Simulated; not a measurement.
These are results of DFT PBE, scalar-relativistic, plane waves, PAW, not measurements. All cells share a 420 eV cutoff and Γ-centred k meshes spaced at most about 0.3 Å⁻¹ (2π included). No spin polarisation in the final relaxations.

Temperature and zero-point effects are left out. All come from trial cells, and lower structures may exist.

**Question.** Which of these relaxed structures of Mg₂CdO₃ is the lowest in energy?
A.

```
CELL_PARAMETERS angstrom
3.11810 0.00000 0.00000
-1.55905 2.70035 0.00000
0.00000 0.00000 7.78630
ATOMIC_POSITIONS crystal
Mg 0.66667 0.33333 0.84374
Mg 0.33333 0.66667 0.15626
Cd 0.00000 0.00000 0.50000
O 0.33333 0.66667 0.69497
O 0.66667 0.33333 0.30503
O 0.00000 0.00000 0.00000
```

B.

```
CELL_PARAMETERS angstrom
-1.58796 1.58796 6.67876
1.58796 -1.58796 6.67876
1.58796 1.58796 -6.67876
ATOMIC_POSITIONS crystal
Mg 0.82977 0.82977 0.00000
Mg 0.17023 0.17023 0.00000
Cd 0.50000 0.50000 0.00000
O 0.00000 0.00000 0.00000
O 0.67492 0.67492 0.00000
O 0.32508 0.32508 0.00000
```

**Answer.** A. It has Mg and Cd ordered on rock salt sites, space group P-3m1 (No. 164); the next, B, with Mg and Cd ordered on rock salt sites, space group I4/mmm (No. 139), lies 59 meV/atom higher. Counting O atoms around Cd and Mg (those within 1.25 times the shortest such distance or 1.15 times the sum of covalent radii), the lowest and the next both have Mg 6, Cd 6.

With atoms moved at random, P-3m1 came back. Other cells relaxed within their symmetry can be saddle points. Some structure types and database cells were kept out of the candidates from the start, so a known form may be missing.

Timing: of two of the runs behind this (PBE cell relaxation; inputs of 6 atoms), the shorter needed 34 s of wall time and the longer 2.6 min, on one thread of Arm Neoverse N1. Launch command: `dft run input.yaml --threads 1 --pin off --max-ram 2560MiB --backend cpu --events-out ev --progress --plain --runs-dir out`. The hosts were shared, so the times are rough. The program was a development build.
